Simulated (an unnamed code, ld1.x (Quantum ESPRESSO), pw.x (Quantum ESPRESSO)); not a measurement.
What a changed setting does to a pw.x run (bcc H)

Potential: norm-conserving Troullier–Martins (Kleinman–Bylander form), ld1.x (Quantum ESPRESSO) 7.5, PBEsol; core none, reference 1s1; waves: 2p channel at -0.1 Ry: rc 1.10 bohr; 1s (bound): rc 1.30 bohr; local part: the s channel; core correction: none.

The reference run (k-mesh 18³, cutoffs 45/180 Ry, Fermi–Dirac 0.01 Ry, mixing_beta 0.4, conv_thr 1e-9, no spin) gives -1.71 GPa at 2.977 Å³/atom, where all-electron LAPW gives -2.42 GPa. This run, with its own iteration cap, changes tot_charge to -2, a wrong or extreme entry chosen on purpose.

```
&control
  calculation='scf', prefix='x', pseudo_dir='./', outdir='./tmp', tstress=.true., disk_io='none'
/
&system
  ibrav=0, nat=1, ntyp=1, ecutwfc=45, ecutrho=180, nbnd=7,
  occupations='smearing', smearing='fd', degauss=0.01, tot_charge=-2
/
&electrons
  conv_thr=1e-09, mixing_beta=0.4, electron_maxstep=70
/
ATOMIC_SPECIES
H 1.0 H.UPF
CELL_PARAMETERS angstrom
  -0.90623246 0.90623246 0.90623246
  0.90623246 -0.90623246 0.90623246
  0.90623246 0.90623246 -0.90623246
ATOMIC_POSITIONS crystal
H 0.0000 0.0000 0.0000
K_POINTS automatic
18 18 18 0 0 0
```

```bash
pw.x < H.scf.in > H.scf.out
```

Question: How does the run end?

Answer: It converges in 4 iterations; the free energy moves by +24.09 eV/atom and the pressure by +1531.78 GPa. The cell is charged against a uniform background, so energy and pressure depend on the zero of the potential and are not those of the crystal.

```
Message from routine setup:
     using ibrav=0 with symmetry is DISCOURAGED, use correct ibrav instead
     lattice parameter (alat)  =       2.9662  a.u.
     unit-cell volume          =      20.0898 (a.u.)^3
     number of electrons       =         3.00
     number of Kohn-Sham states=            7
     kinetic-energy cutoff     =      45.0000  Ry
     charge density cutoff     =     180.0000  Ry
     scf convergence threshold =      1.0E-09
     Exchange-correlation= PBESOL
     number of k points=   195  Fermi-Dirac smearing, width (Ry)=  0.0100
     iteration #  1     ecut=    45.00 Ry     beta= 0.40
     total energy              =       0.70050370 Ry
     estimated scf accuracy    <       0.00544710 Ry
     iteration #  2     ecut=    45.00 Ry     beta= 0.40
     total energy              =       0.70117028 Ry
     estimated scf accuracy    <       0.00155169 Ry
     iteration #  3     ecut=    45.00 Ry     beta= 0.40
     total energy              =       0.70107678 Ry
     estimated scf accuracy    <       0.00000054 Ry
     iteration #  4     ecut=    45.00 Ry     beta= 0.40
     the Fermi energy is    19.9975 ev
!    total energy              =       0.70107670 Ry
     estimated scf accuracy    <          6.2E-10 Ry
     smearing contrib. (-TS)   =      -0.00062542 Ry
     The total energy is F=E-TS. E is the sum of the following terms:
     one-electron contribution =       4.41067704 Ry
     hartree contribution      =       0.10179844 Ry
     xc contribution           =      -2.74824274 Ry
     ewald contribution        =      -1.06253063 Ry
     convergence has been achieved in   4 iterations
          total   stress  (Ry/bohr**3)                   (kbar)     P=    15300.72
     Message from routine punch:
     Nothing written, as per user request (disk_io='none')
```

The run took about 1.2 s on one core of a shared host (Neoverse-V1, 64 threads, 495 GiB, load 24).
